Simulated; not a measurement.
TmCu: a bulk modulus from differences

The cell was found from a structure generator's guess, not taken from experiment.

The calculation used an electronic-structure code, DFT PBE, scalar-relativistic, plane waves, PAW, and for the lanthanide a 4f-in-core norm-conserving potential. Plane waves to 690 eV, a 16×16×16 mesh through Γ for the 2-atom cell and 0.10 eV Gaussian smearing; no spin polarisation.

```
CELL_PARAMETERS angstrom
3.40987 0.00000 0.00000
0.00000 3.40987 0.00000
0.00000 0.00000 3.40987
ATOMIC_POSITIONS crystal
Tm 0.00000 0.00000 0.00000
Cu 0.50000 0.50000 0.50000
```

The cell was set to several volumes, with shape and atoms relaxed at each where symmetry leaves them free. Pressure is positive in compression, and energies count from the lowest row. No row has a gap on its mesh.

```tsv
row	V (Å³/atom)	P (GPa)	ΔE (meV/atom)
1	17.445	13.69	91.3
2	18.040	9.46	48.6
3	18.634	?	?
4	19.229	2.69	4.8
5	19.824	0.00	0.0
6	20.418	-2.30	4.5
7	21.013	-4.28	16.9
8	21.806	-6.47	43.9
```

Question: Find B = −V·ΔP/ΔV from rows 4 and 6 and from rows 1 and 2, and from the two its slope B′ and its value B0 at zero pressure.

Answer: Rows 4 and 6 give −(19.229 + 20.418)/2 × (-2.30 − (2.69))/(20.418 − 19.229) = 83.2 GPa at a mean pressure of 0.20 GPa. Rows 1 and 2 give −(17.445 + 18.040)/2 × (9.46 − (13.69))/(18.040 − 17.445) = 126.1 GPa at a mean pressure of 11.57 GPa. So B′ = (126.1 − 83.2)/(11.57 − (0.20)) = 3.77 and B0 = 83.2 − 3.77 × (0.20) = 82.4 GPa. A third-order Birch–Murnaghan fit to all the energies gives B0 = 83.0 GPa and B′ = 4.0.

Question: Estimate the pressure and energy of row 3.

Answer: From row 5, V0 = 19.824 × (1 + (0.00)/82.4) = 19.824 Å³/atom. Murnaghan's form P = (B0/B′)·[(V0/V)^B′ − 1] gives (82.4/3.77) × [(19.824/18.634)^3.77 − 1] = 5.75 GPa; the computed pressure is 5.82 GPa, so the estimate is off by -0.07 GPa. The work of compression from row 4, with the mean of the two pressures, gives ΔE = 4.8 + (5.75 + 2.69)/2 × (19.229 − 18.634)/160.2 × 1000 = 20.5 meV/atom (1 eV/Å³ = 160.2 GPa); the computed value is 20.4 meV/atom.

All volumes keep the k mesh of the relaxed cell. A structure relaxed within its symmetry needn't be a true minimum.

The lanthanide is trivalent by construction, without f bands, f moments or other valences.

Wall-clock times with 2 atoms in the input, where recorded: PBE single point (7 runs), 24 to 33 s each; PBE cell relaxation, 1.9 min. They ran on one thread of Intel Xeon at 2.5 GHz (Skylake/Cascade Lake). Launch command: `dft run input.yaml --threads 1 --pin off --max-ram 2560MiB --backend cpu --events-out ev --progress --plain --runs-dir out`. The times give a sense of scale, and aren't a controlled comparison. The hosts were shared with other jobs. The program was a development build.
